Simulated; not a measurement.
# A sheet of Ta2S2N under strain

A free-standing layer, 5 atoms in a cell of 3.126 × 3.126 Å at 120° (terminated MXene, hcp type), 5.95 Å between its outer nuclei, built from a prototype, its stability not tested in these runs. The program: PBE+D3(BJ), PAW, 420 eV, 15×15×1 mesh. It is strained by x per cent equally along both axes, atoms relaxed; y is the tensile stress along x per length. The small cell can't ripple, as a free sheet would under compression.

```
x (%) y (N/m) vacuum level over E_F (eV)
 -4.0   -17.20                        5.54
 -2.0    -7.90                        5.54
  0.0    -0.01                        5.51
  2.0     6.49                        5.46
  4.0    11.32                        5.39
  7.0        ?                           ?
```

Problem. Fit y = c1 x + c2 x² to the other rows, give the stiffness, and predict the missing row.

Solution. Least squares on the rows shown. y = 3.5715 x − 0.18331 x². The stiffness C11 + C12 is 100 c1 = 357 N/m. At x = 7.0 the fit asked for gives 16.02 N/m. The run gave 16.89 N/m, so the fit is 0.87 N/m too low, 2.6 % of the span of the series, against an rms of 0.04 N/m on the fitted rows. The row lies outside the fitted range. With a term in x³ added, a fit to the same known rows predicts 15.35 N/m, further off still.

In the withheld run the vacuum level lies 5.28 eV over E_F. Spin polarisation was left out, and a magnetic state may lie lower. Spin–orbit coupling is left out, which can shift energies with elements as heavy as these.

Wall-clock times with 5 atoms in the input, where recorded: PBE+D3(BJ) relaxation (5 runs), 73 to 92 s each; PBE+D3(BJ) cell relaxation, 88 s. They ran on one thread (processor not recorded). Each time covers all that its run computed. The program was a development build.
